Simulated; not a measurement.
Level of theory: DFT PBE, scalar-relativistic, plane waves, PAW. All cells share a 420 eV cutoff and Γ-centred k meshes spaced at most about 0.3 Å⁻¹ (about 0.25 or finer for metals, 2π included). No spin polarisation.

All energies are static (0 K, no zero-point motion).

Task: Which of these relaxed structures of Sc₂InN₂ is the lowest in energy?
A.

```
Sc In N
1.0
     3.31545    0.00000    0.00000
     0.00000    3.31545    0.00000
     0.00000    0.00000    7.52912
Sc In N
2 1 2
Direct
  0.50000 0.50000 0.31616
  0.50000 0.50000 0.68383
  0.00000 0.00000 0.00000
  0.00000 0.50000 0.50000
  0.50000 0.00000 0.50000
```

B.

```
Sc In N
1.0
    -2.12665    2.12665    5.64732
     2.12665   -2.12665    5.64732
     2.12665    2.12665   -5.64732
Sc In N
2 1 2
Cartesian
  0.0000 2.1266 2.8237
  2.1266 0.0000 2.8237
  0.0000 0.0000 0.0000
  0.0000 0.0000 2.5365
  0.0000 0.0000 8.7581
```

Result: B. The other, A, lies 0.47 eV/atom higher. Forms: B I4/mmm; A P4/mmm. Counting N atoms around In and Sc (those within 1.25 times the shortest such distance or 1.15 times the sum of covalent radii; the shortest distance is added where it is long for a bond): B has Sc 4, In 2 from 2.5 Å; A has Sc 4, In 8 from 4.1 Å. Both come from invented guesses. Shaken at random and relaxed again, A came back. The lowest form computed isn't among them: it has space group R3m (No. 160), 16.9 Å³/atom and lies 0.33 eV/atom below the best shown.

A magnetic state wasn't ruled out in cells without spin, among them I4/mmm, P4/mmm. Cells without such a test can be saddle points. Some candidate types were left out of the draw beforehand, so a known form may be missing.
